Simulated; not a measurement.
All numbers below come from DFT PBE, scalar-relativistic, plane waves, PAW. All cells share a 420 eV cutoff and Γ-centred k meshes spaced at most about 0.3 Å⁻¹ (2π included). No spin polarisation.

Temperature and zero-point effects are left out.

Two forms of Sc2Al3N5 were relaxed alike.

A.

Space group I4/mmm (No. 139). a = 3.057 Å, b = 3.057 Å, c = 21.016 Å, α = 90.00°, β = 90.00°, γ = 90.00°
```csv
atom,site,symmetry,x,y,z
Sc,4e,4mm,0.0000,0.0000,0.3055
Al,4e,4mm,0.5000,0.5000,0.4063
Al,2b,4/mmm,0.5000,0.5000,0.0000
N,4e,4mm,0.5000,0.5000,0.3064
N,4e,4mm,0.5000,0.5000,0.0922
N,2a,4/mmm,0.0000,0.0000,0.0000
```

B.

Space group I4/mmm (No. 139). a = 3.044 Å, b = 3.044 Å, c = 21.230 Å, α = 90.00°, β = 90.00°, γ = 90.00°
| atom | site | symmetry | x | y | z |
| --- | --- | --- | --- | --- | --- |
| Sc | 4e | 4mm | 0.5000 | 0.5000 | 0.1026 |
| Al | 2a | 4/mmm | 0.0000 | 0.0000 | 0.0000 |
| Al | 4e | 4mm | 0.0000 | 0.0000 | 0.2027 |
| N | 4e | 4mm | 0.0000 | 0.0000 | 0.1019 |
| N | 4e | 4mm | 0.5000 | 0.5000 | 0.2050 |
| N | 2b | 4/mmm | 0.5000 | 0.5000 | 0.0000 |

**Question.** Which arrangement of the elements on these sites is preferred, and by what margin?

**Answer.** A is lower, by 50 meV/atom. The two share one framework of sites and differ in which element sits where. A has Sc and Al ordered on rock salt sites, space group I4/mmm (No. 139), 9.8 Å³/atom and a gap of 0.30 eV on its mesh; B has Sc and Al ordered on rock salt sites, space group I4/mmm (No. 139), 9.8 Å³/atom and a gap of 0.74 eV. Counting N atoms around Al and Sc (those within 1.25 times the shortest such distance or 1.15 times the sum of covalent radii, 1.27 where that leaves under three; a plus sign parts nearer from farther groups; a slash parts the counts of unlike sites), A has Sc 6, Al 2+4/6 and B has Sc 6, Al 1+5/6. Both come from invented guesses. The lowest form computed isn't among them: it has Sc and Al ordered on rock salt sites, space group R-3m (No. 166), 9.7 Å³/atom and lies 12 meV/atom below the best shown.

Kohn–Sham gaps at this level usually fall short of measured ones. Cells relaxed within their symmetry can be saddle points.
